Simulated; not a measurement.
# InGaTe2: the cost of one run

Method: DFT PBE, scalar-relativistic, plane waves, PAW.

## (1) Starting point

Symmetry: Immm, No. 71, orthorhombic system. The conventional cell has a = 5.629 Å, b = 5.823 Å, c = 8.125 Å, α = 90.00°, β = 90.00°, γ = 90.00°. In (site symmetry mmm) is surrounded by 2 Te at 2.81 Å and 2 Ga at 2.91 Å. Ga (site symmetry mmm) is surrounded by 2 Te at 2.81 Å and 2 In at 2.91 Å. Te (site symmetry mmm) is surrounded by 2 In at 2.81 Å and 2 Te at 2.91 Å. Te (site symmetry mmm) is surrounded by 2 Ga at 2.81 Å and 2 Te at 2.91 Å.

As a file:

```xyz
4
Lattice="-2.8145 2.9115 4.0623 2.8145 -2.9115 4.0623 2.8145 2.9115 -4.0623" Properties=species:S:1:pos:R:3 pbc="T T T"
In    0.0000    0.0000    0.0000
Ga    0.0000    2.9115    0.0000
Te    2.8145    0.0000    0.0000
Te    0.0000    0.0000    4.0623
```

A structure generator made this guess: random cell by space group and Wyckoff sites (Immm, No. 71). Its size is a rough estimate.

## (2) Probe: one point on a coarse mesh

File input.yaml:

```yaml
crystal:
  lattice:
    - [-2.81445196, 2.91148436, 4.06227109]
    - [2.81445196, -2.91148436, 4.06227109]
    - [2.81445196, 2.91148436, -4.06227109]
  atoms:
    - { symbol: In, position: [0.0, 0.0, 0.0] }
    - { symbol: Ga, position: [0.5, 0.0, 0.5] }
    - { symbol: Te, position: [0.0, 0.5, 0.5] }
    - { symbol: Te, position: [0.5, 0.5, 0.0] }
basis:
  ecutwfc: 420
kpoints:
  mp_grid: { grid: [4, 4, 4] }
hamiltonian:
  xc: pbe
scf:
  occupations: { method: gaussian, width: 0.1 }
  lower_state_search: "off"
output:
  forces: true
  stress: true
  eigenvalues: true
```

The run is started by

```
$ dft run input.yaml --threads 1 --pin off --max-ram 2560MiB --backend cpu --events-out ev --progress --plain --runs-dir out
```

Q: Estimate wall time and peak memory on 1 thread of Arm Neoverse V2, shared host.

About 3.9 s, with a peak of 0.42 GiB.
